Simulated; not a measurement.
# Hf3Cu: from a trial structure to a relaxed crystal

Computed with DFT PBE, scalar-relativistic, plane waves, PAW. Cutoff 420 eV, Γ-centred k mesh, Gaussian smearing, no spin polarisation in the final step.

A relaxed cell is given with its space group left out.

```yaml
crystal:
  lattice:
    - [4.68394, 0.00000, 0.00000]
    - [-2.34197, 4.05641, 0.00000]
    - [0.00000, 0.00000, 8.49305]
  atoms:
    - { symbol: Hf, position: [0.00000, 0.00000, 0.25000] }
    - { symbol: Hf, position: [0.00000, 0.00000, 0.75000] }
    - { symbol: Hf, position: [0.33333, 0.66667, 0.57519] }
    - { symbol: Hf, position: [0.66667, 0.33333, 0.07519] }
    - { symbol: Hf, position: [0.33333, 0.66667, 0.92481] }
    - { symbol: Hf, position: [0.66667, 0.33333, 0.42481] }
    - { symbol: Cu, position: [0.33333, 0.66667, 0.25000] }
    - { symbol: Cu, position: [0.66667, 0.33333, 0.75000] }
```

Formation energies are uncorrected and refer to the elements' standard structures at the same level.

(1) What space group does it have?

(2) How far does it lie from the elements in energy?

(3) Is it a metal?

Answers

(1) P6_3/mmc (No. 194). Conventional cell: a = 4.684 Å, c = 8.493 Å. Hf on Wyckoff site b (2 atoms of the primitive cell) has 3 Cu at 2.70 Å and 6 Hf at 3.08 Å; Hf on Wyckoff site f (4 atoms of the primitive cell) is coordinated by 1 Cu at 2.76 Å, 7 Hf at 2.97–3.08 Å and 3 Cu at 3.08 Å; around Cu lie 5 Hf at 2.70–2.76 Å and 6 Hf at 3.08 Å.

(2) 0.20 eV/atom.

(3) Yes, bands cross the Fermi level on the 12×12×6 mesh.

The final run used a 12×12×6 mesh on its 8-atom cell and 0.10 eV smearing. The k mesh leaves about 4 meV/atom of noise in metals. Spin–orbit coupling is left out. The cell came from a trial start, so Hf3Cu may not exist in this structure.

Cost: 3 runs of about 11 core-minutes in all, on Arm Neoverse V2 (shared hosts).